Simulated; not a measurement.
Density of states of a MgInSnPd cell (elements on a hcp lattice, relaxed), per eV and atom, broadened by Gaussian smearing of width 0.1 eV and averaged over bins of 0.4 eV, from 8 eV under the Fermi level at most up to where the solved bands end.

These are results of an electronic-structure code, DFT PBE, scalar-relativistic, plane waves, PAW, not measurements.

Plane waves to 420 eV, a k mesh through Γ of 6×6×4 on the computed 16-atom cell and Gaussian smearing (0.10 eV); no spin polarisation.

```
Mg Pd In Sn
1.0
     2.38577   -6.67481   -0.17284
     2.89234    6.96352    0.65657
     0.79846    0.77382    9.87049
Mg Pd In Sn
4 4 4 4
Direct
  0.66848 0.06828 0.14846
  0.39875 0.82529 0.69053
  0.21102 0.38166 0.28509
  0.93472 0.83256 0.79219
  0.38631 0.19391 0.20774
  0.89573 0.59371 0.59876
  0.71821 0.17399 0.40450
  0.70129 0.93497 0.91503
  0.35638 0.17004 0.51068
  0.02192 0.29272 0.64041
  0.13979 0.65445 0.01376
  0.61375 0.25662 0.85209
  0.81395 0.75822 0.15457
  0.29463 0.35892 0.95401
  0.67445 0.77164 0.47506
  0.15561 0.71793 0.35296
```

```tsv
E − E_F (eV)	total	Pd 4d	Sn 5p	In 5p	In 5s
-7.85	0.199	0.011	0.023	0.026	0.024
-7.45	0.237	0.017	0.029	0.030	0.045
-7.05	0.238	0.019	0.032	0.029	0.059
-6.65	0.209	0.021	0.028	0.027	0.061
-6.25	0.231	0.027	0.036	0.034	0.083
-5.85	0.298	0.053	0.043	0.038	0.111
-5.45	0.210	0.049	0.027	0.025	0.073
-5.05	0.243	0.061	0.050	0.045	0.044
-4.65	0.335	0.115	0.088	0.056	0.030
-4.25	0.638	0.322	0.146	0.088	0.022
-3.85	0.960	0.638	0.148	0.094	0.020
-3.45	1.585	1.281	0.127	0.094	0.020
-3.05	1.679	1.427	0.091	0.080	0.023
-2.65	1.138	0.890	0.089	0.074	0.026
-2.25	0.670	0.386	0.102	0.084	0.036
-1.85	0.528	0.213	0.113	0.105	0.032
-1.45	0.500	0.142	0.137	0.121	0.028
-1.05	0.420	0.087	0.126	0.113	0.027
-0.65	0.464	0.075	0.145	0.126	0.034
-0.25	0.381	0.051	0.118	0.107	0.028
0.15	0.414	0.047	0.127	0.118	0.030
0.55	0.406	0.040	0.119	0.117	0.031
```

The columns after the total are the largest Löwdin projections on the valence shells of the potentials, so they needn't add up, and the weight of a shell that a potential lacks goes to other orbitals. The cell has no gap on the mesh.

Cost: 2 runs of about 64 core-minutes in all (earlier runs that led there not counted), on Intel Xeon Processor @ 2.50GHz (Skylake/Cascade Lake) (shared hosts).